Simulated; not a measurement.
**In2PN (ordering on zincblende) by several functionals**

All numbers come from a plane-wave code. No magnetic order. The prototype was imposed, so other structures may be more stable.

In2PN as one 8-atom ordering (Pmn2_1) on the zincblende lattice, relaxed with r2SCAN. Space group Pmn2_1 (No. 31), orthorhombic; a = 3.839 Å, b = 7.809 Å, c = 5.353 Å in the conventional setting, 20.06 Å³ an atom. N has 4 In at 2.17–2.24 Å; In has 3 N at 2.19–2.24 Å and 1 P at 2.56 Å; P has 4 In at 2.50–2.56 Å; In has 1 N at 2.17 Å and 3 P at 2.50–2.54 Å.

```xyz
8
Lattice="3.8392 0.0000 0.0000 0.0000 7.8094 0.0000 0.0000 0.0000 5.3530" Properties=species:S:1:pos:R:3 pbc="T T T"
N     0.0000    3.0903   -0.0170
In    1.9196    3.1504    1.1331
N     1.9196    4.7191    2.6595
In    0.0000    4.6589    3.8097
P     0.0000    6.7116   -0.0219
In    1.9196    6.6082    1.5822
P     1.9196    1.0978    2.6546
In    0.0000    1.2012    4.2588
```

Relaxed lattice by functional, symmetry kept:
```
functional  k mesh  a (Å)  b (Å)  c (Å)  volume (Å³/atom)
       PBE   6×4×4  3.873  7.876  5.417             20.65
    r2SCAN   6×4×4  3.839  7.809  5.353             20.06
```

Band edges at fixed r2SCAN geometry:
```tsv
level	k mesh	gap (eV)	kind	edges	least direct gap (eV)	rough cost
PBE	6×4×6	none (overlap 0.09)	–	–	–	70 core-seconds
PBE+SOC	6×4×6	none (overlap 0.08)	–	–	–	5 core-minutes
r2SCAN	6×4×6	none (overlap 0.04)	–	–	–	90 core-seconds
```
All runs use a smearing of 0.02 eV.
Wave cutoffs: 420 eV, 500 eV (r2SCAN).
Points off the special ones are mesh points or PBE's searched band edges, reused at the other levels.
Costs come from shared machines and give only the order; PBE's includes the band path. The runs had 4 threads of Arm Neoverse V2, on a shared host.

With r2SCAN the bands overlap by 0.04 eV (counted from 1, band 36 peaks at Y and band 37 bottoms out at Γ): no gap. With PBE+SOC the bands overlap by 0.08 eV (counted from 1, band 72 peaks at Y and band 73 bottoms out at Γ–Z (0.20 of the way from Γ)): no gap.

No level opens a gap, but no hybrid is among them, and semilocal functionals can close a real gap.

Only the levels marked +SOC include spin-orbit coupling.
